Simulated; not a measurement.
## Field gradients at the nuclei of InP

```yaml
crystal:
  lattice:
    - [4.20694, 0.00000, 0.00000]
    - [-2.10347, 3.64332, 0.00000]
    - [0.00000, 0.00000, 6.90318]
  atoms:
    - { symbol: In, position: [0.33333, 0.66667, 0.00063] }
    - { symbol: In, position: [0.66667, 0.33333, 0.50063] }
    - { symbol: P, position: [0.33333, 0.66667, 0.37537] }
    - { symbol: P, position: [0.66667, 0.33333, 0.87537] }
```

Atom numbers follow the list: In1, In2, P3, P4.

The conventional cell has a = 4.207 Å, b = 4.207 Å, c = 6.903 Å, α = 90.00°, β = 90.00°, γ = 120.00°. In (atom 1) has 4 P at 2.58 to 2.59 Å as nearest neighbours. P (atom 3) is surrounded by 4 In at 2.58 to 2.59 Å.

The cell was built from the wurtzite type and relaxed in the same program, and has space group P6_3mc; it needn't be a known or the stable phase.

Methods: DFT, PBE, all-electron PAW with datasets made for the crystal, scalar-relativistic; DFT, PBE, PAW with the program's default frozen-core files, scalar-relativistic.

For the crystal-made all-electron datasets (AE datasets): a Γ-centred 11×11×6 k mesh, Fermi–Dirac smearing of 0.05 eV, cutoff 240 eV (chosen by the program for this cell), no spin polarisation. PAW takes a cutoff of 420 eV at this cell. The runs share mesh, smearing and spin set-up.

No spin–orbit coupling: at heavy atoms the gradients can be off by tens of per cent for that reason.

Vzz is the principal value of largest size of the traceless field-gradient tensor, in 10²¹ V/m², and η = (Vxx − Vyy)/Vzz with |Vzz| ≥ |Vyy| ≥ |Vxx|.

```csv
site,site symmetry,"Vzz (η), AE datasets","Vzz (η), PAW"
In1,3m.,0.37 (η = 0.00),0.38 (η = 0.00)
P3,3m.,0.25 (η = 0.00),0.25 (η = 0.00)
```

Time and hardware: of two timed runs behind this (inputs of 4 atoms), the shorter took 50 s of wall time and the longer 56 s, on one thread (processor not recorded). The program was a development build.
